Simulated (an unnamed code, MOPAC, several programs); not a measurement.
## LaN (CsCl type) from semi-empirical methods to plane-wave DFT

LaN in the CsCl structure, relaxed with r2SCAN in the unnamed code, was computed with several methods. It is cubic, Pm-3m (No. 221); a = 3.166 Å in the conventional setting, 15.87 Å³ an atom. Around La lie 8 N at 2.74 Å; around N lie 8 La at 2.74 Å. Computed, not measured; no magnetism was allowed, and whether the structure is a known phase isn't checked.

```xyz
2
Lattice="3.1661 0.0000 0.0000 0.0000 3.1661 0.0000 0.0000 0.0000 3.1661" Properties=species:S:1:pos:R:3 pbc="T T T"
La    0.0000    0.0000    0.0000
N     1.5831    1.5831    1.5831
```

Gaps and times are for a single point on this cell; volume and bulk modulus come from each method's own relaxation or energy curve at fixed shape. Times are rough, from shared hosts (Arm Neoverse V1), and each method has its own mesh and cell size. PM7 (MOPAC) and PM6 (MOPAC): levels, charges or heat of formation failed a check of plausibility, so no values are given. PM6 (MOPAC), PM7 (MOPAC) treat a cluster of cells at its zone centre, which samples few k points: where these miss a band edge, the gap comes out too large for that reason alone. Gaps from k meshes are read at a limited set of points (mesh, symmetry points, PBE's band edges), so each method's own least gap may be somewhat smaller. xTB and the PM methods were fitted mostly to molecules, and can miss a solid's gap by electronvolts. d marks a direct gap, i an indirect one (no mark: not told apart), a dash a value that wasn't computed or didn't pass its checks.

```tsv
method	kind	gap (eV)	own volume (Å³/atom)	bulk modulus (GPa)	atoms computed	processor time
light PBE (260 eV and a coarse mesh)	light plane-wave	overlap 0.36	–	–	2	0.71 s
PBE	semilocal	overlap 0.39	15.95	124	2	1.6 s
r2SCAN	semilocal	overlap 0.23	15.87	133	2	3.5 s
PM7 (MOPAC)	semi-empirical	–	–	–	54	–
PM6 (MOPAC)	semi-empirical	–	–	–	54	–
```

Runs without a result: GFN1-xTB (tblite) (single point), GFN2-xTB (tblite) (single point), PBE/single zeta (GPAW) (single point).

With PBE and r2SCAN the bands overlap or touch, or nearly. Semilocal functionals can close a real gap, so this doesn't show a metal; small gaps of other methods may in turn close between the points read or with spin-orbit coupling, and the solid may be a semimetal.

Spin-orbit coupling is left out.
